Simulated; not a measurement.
A relaxation of cell and atoms of HfSnO4 on the sites of monoclinic HfO2 (relaxed group P2/c) with a PAW code, at the level r2SCAN. The starting cell comes from a relaxation with PBE.

Input file:
```yaml
crystal:
  lattice:
    - [5.2729373803, 0.0430778294, 0.4275478378]
    - [0.0435553536, 4.8702491123, 0.0053143712]
    - [-0.4702376051, -0.0020407976, 5.7927563219]
  atoms:
    - { symbol: Hf, position: [0.2500077703, 0.4999912556, 0.6712600593] }
    - { symbol: Sn, position: [0.7499961968, 0.9999906503, 0.8340670175] }
    - { symbol: Hf, position: [0.7499922297, 0.5000087444, 0.3287399407] }
    - { symbol: Sn, position: [0.2500038032, 9.3497e-06, 0.1659329825] }
    - { symbol: O, position: [0.4235057993, 0.7725975166, 0.8904010795] }
    - { symbol: O, position: [0.5820983882, 0.2740884739, 0.6091888268] }
    - { symbol: O, position: [0.5764942007, 0.2274024834, 0.1095989205] }
    - { symbol: O, position: [0.4179016118, 0.7259115261, 0.3908111732] }
    - { symbol: O, position: [0.0820964435, 0.274100544, 0.3907954585] }
    - { symbol: O, position: [0.9235029757, 0.7726074783, 0.1096176933] }
    - { symbol: O, position: [0.9179035565, 0.725899456, 0.6092045415] }
    - { symbol: O, position: [0.0764970243, 0.2273925217, 0.8903823067] }
kpoints:
  mp_grid: { grid: [4, 6, 4] }
hamiltonian:
  xc: r2scan
scf:
  occupations: { method: fermi_dirac, width: 0.02 }
relax:
  f_tol: 0.005
  cell: {}
output:
  write_density: true
  write_potential: true
  elf: true
  volumetric_format: npy
```

**Question.** What wall time did it need on 1 × NVIDIA H100 80GB HBM3 with 2 threads of AMD EPYC 7R13 Processor (Zen 3), on a shared host, and what peak of host memory did it reach?

**Answer.** About 32 s, with a peak of 1.4 GiB.

Abridged output:
```
Pseudopotential: Hf, paw, valence charge 26, recommended cutoff 500 eV (meta_gga)
Pseudopotential: Sn, paw, valence charge 14, recommended cutoff 500 eV (meta_gga)
Pseudopotential: O, paw, valence charge 6, recommended cutoff 500 eV (meta_gga)
Functional definition: r2SCAN
Crystal: 12 atoms, lattice volume = 149.729 Å³
Basis set: ecut = 500 eV, 3773 PW (Γ)
Bands: 77, of which v1, the nominal top of the filled ones, is band 64 counted from 1 (63 counted from 0)
Symmetry: 2 space group operations
Space group: P-1 (ITA 2)
k-points: 52 of 96
SCF iter   1: HF=-48104.690806 eV  Δρ=1.06e-2  dr2=1.34e-1
preconditioner: auto → Resta (q_TF=auto, 2.658 Å⁻¹)  ε∞=4.1  [insulator: Δε(μ)=3.857 eV  σ=0.020 eV  ℏωp=33.8 eV]
SCF iter   2: HF=-48104.845299 eV  Δρ=5.93e-3  dr2=3.41e-2
SCF iter   3: HF=-48104.843964 eV  Δρ=3.16e-3  dr2=7.25e-3
SCF iter   4: HF=-48104.843659 eV  Δρ=6.47e-4  dr2=7.00e-4
SCF iter   5: HF=-48104.843967 eV  Δρ=2.08e-4  dr2=5.23e-5
SCF iter   6: HF=-48104.843293 eV  Δρ=9.75e-5  dr2=1.27e-5
SCF iter   7: HF=-48104.843291 eV  Δρ=2.76e-5  dr2=9.98e-7
SCF iter   8: HF=-48104.843291 eV  Δρ=1.32e-5  dr2=2.73e-7
SCF iter   9: HF=-48104.843291 eV  Δρ=2.51e-6  dr2=8.77e-9
SCF 1 converged in 9 iterations: F = -48104.843291 eV  dr2 = 8.77e-9
relax step 1: F+E_penalty+E_count = -48104.84329137 eV  max|allowed force component| = 1.832e-1 eV/Å  Δτ_max = 0.0000 Å  P = -6.386 GPa  Ω = 149.729 Å³
SCF 2 converged in 7 iterations: F = -48104.940036 eV  dr2 = 4.70e-7
relax step 2: F+E_penalty+E_count = -48104.94003554 eV  max|allowed force component| = 7.081e-2 eV/Å  Δτ_max = 0.0113 Å  P = +1.135 GPa  Ω = 144.368 Å³
SCF 3 converged in 6 iterations: F = -48104.943391 eV  dr2 = 3.11e-7
relax step 3: F+E_penalty+E_count = -48104.94339144 eV  max|allowed force component| = 2.943e-2 eV/Å  Δτ_max = 0.0057 Å  P = -0.033 GPa  Ω = 145.129 Å³
SCF 4 converged in 5 iterations: F = -48104.943530 eV  dr2 = 1.92e-8
relax step 4: F+E_penalty+E_count = -48104.94352961 eV  max|allowed force component| = 1.643e-2 eV/Å  Δτ_max = 0.0015 Å  P = -0.022 GPa  Ω = 145.101 Å³
SCF 5 converged in 6 iterations: F = -48104.943619 eV  dr2 = 5.46e-9
relax step 5: F+E_penalty+E_count = -48104.94361860 eV  max|allowed force component| = 5.476e-3 eV/Å  Δτ_max = 0.0028 Å  P = -0.002 GPa  Ω = 145.056 Å³
SCF 6 converged in 5 iterations: F = -48104.943620 eV  dr2 = 9.61e-10
relax step 6: F+E_penalty+E_count = -48104.94362048 eV  max|allowed force component| = 3.276e-3 eV/Å  Δτ_max = 0.0003 Å  P = +0.000 GPa  Ω = 145.059 Å³
SCF 7 converged in 6 iterations: F = -48104.941249 eV  dr2 = 2.10e-11
relax step 7: F+E_penalty+E_count = -48104.94124915 eV  max|allowed force component| = 3.230e-3 eV/Å  Δτ_max = 0.0000 Å  P = +0.015 GPa  Ω = 145.059 Å³  (SCF on a basis re-selected at this cell)
Free energy (F): -48104.941249 eV
Fermi energy:    12.582861 eV
--- Forces (eV/Å), atoms counted from 1 ---
  atom   1  Hf    -0.00023      0.00001      0.00323
  atom   2  Sn    -0.00012      0.00005      0.00125
  atom   3  Hf      0.00023    -0.00001    -0.00323
  atom   4  Sn      0.00012    -0.00005    -0.00125
  atom   5  O     -0.00041    -0.00141    -0.00155
  atom   6  O       0.00226    -0.00062    -0.00089
  atom   7  O       0.00041      0.00141      0.00155
  atom   8  O     -0.00226      0.00062      0.00089
  atom   9  O       0.00210    -0.00062      0.00127
  atom  10  O     -0.00071    -0.00139      0.00147
  atom  11  O     -0.00210      0.00062    -0.00127
  atom  12  O       0.00071      0.00139    -0.00147
--- Stress (GPa, compression-positive) ---
        0.028091      -0.018371       0.001793
       -0.018375       0.010405      -0.001582
        0.001792      -0.001581       0.006293
  P = ⅓ Tr σ = 0.0149 GPa (0.149 kbar)
--- Relaxed structure (6 steps of the walk, 6 accepted, 1 SCFs on fresh bases) ---
  F+E_penalty+E_count = -48104.94124915 eV   max|allowed force component| = 3.230e-3 eV/Å
  cell:  # Å, volume = 145.0587 Å³
    - [5.217194, 0.048821, 0.423280]
    - [0.048705, 4.828598, 0.005689]
    - [-0.464145, -0.002051, 5.721073]
  atoms:
    - { symbol: Hf, position: [0.250000, 0.500000, 0.673301] }
    - { symbol: Sn, position: [0.750000, 0.999999, 0.833446] }
    - { symbol: Hf, position: [0.750000, 0.500000, 0.326699] }
    - { symbol: Sn, position: [0.250000, 0.000001, 0.166554] }
    - { symbol: O, position: [0.424834, 0.773158, 0.892107] }
    - { symbol: O, position: [0.582704, 0.272681, 0.608663] }
    - { symbol: O, position: [0.575166, 0.226842, 0.107893] }
    - { symbol: O, position: [0.417296, 0.727319, 0.391337] }
    - { symbol: O, position: [0.082704, 0.272682, 0.391337] }
    - { symbol: O, position: [0.924835, 0.773157, 0.107892] }
    - { symbol: O, position: [0.917296, 0.727318, 0.608663] }
    - { symbol: O, position: [0.075165, 0.226843, 0.892108] }
```

Planar averages along the third cell vector, from rho_z.tsv and v_z.tsv (valence density with its augmentation; electrostatic potential energy of an electron, of which only differences have a meaning):

| z (Å) | ρ (e/Å³) | v_es (eV) |
| --- | --- | --- |
| 0.00 | 0.386 | 11.40 |
| 0.13 | 0.421 | 10.81 |
| 0.38 | 0.656 | 8.59 |
| 0.51 | 0.799 | 7.99 |
| 0.77 | 0.982 | 8.26 |
| 0.89 | 0.971 | 8.75 |
| 1.15 | 0.798 | 9.18 |
| 1.28 | 0.752 | 8.98 |
| 1.40 | 0.800 | 8.32 |
| 1.66 | 1.159 | 6.78 |
| 1.79 | 1.359 | 6.02 |
| 2.04 | 1.456 | 5.36 |
| 2.17 | 1.312 | 5.48 |
| 2.30 | 1.091 | 6.13 |
| 2.55 | 0.636 | 8.91 |
| 2.68 | 0.475 | 10.52 |
| 2.93 | 0.391 | 11.73 |
| 3.06 | 0.475 | 10.52 |
| 3.32 | 0.851 | 7.34 |
| 3.44 | 1.091 | 6.13 |
| 3.57 | 1.312 | 5.48 |
| 3.83 | 1.473 | 5.58 |
| 3.95 | 1.359 | 6.02 |
| 4.21 | 0.950 | 7.59 |
| 4.34 | 0.800 | 8.32 |
| 4.46 | 0.752 | 8.98 |
| 4.72 | 0.893 | 9.10 |
| 4.85 | 0.971 | 8.75 |
| 5.10 | 0.917 | 7.91 |
| 5.23 | 0.799 | 7.99 |
| 5.48 | 0.519 | 9.62 |
| 5.61 | 0.421 | 10.81 |

The walk took 6 steps, besides SCFs solved again on a fresh basis, and changed the volume by -3.1 %. The last SCF, on a fresh basis, lies 8.2 meV an atom below the first. Final cell: the symmetry is P2/c (No. 13, monoclinic); a = 4.829 Å, b = 5.740 Å, c = 5.235 Å, β = 91.1° in the conventional setting, 12.09 Å³ an atom. Around Hf lie 6 O at 2.05–2.15 Å; around Sn lie 6 O at 2.03–2.12 Å; around O lie 1 Hf at 2.05 Å and 2 Sn at 2.07–2.12 Å; around O lie 1 Sn at 2.03 Å and 2 Hf at 2.07–2.15 Å.

Simulation only: spin-unpolarised, and no claim that this is the phase found in nature.
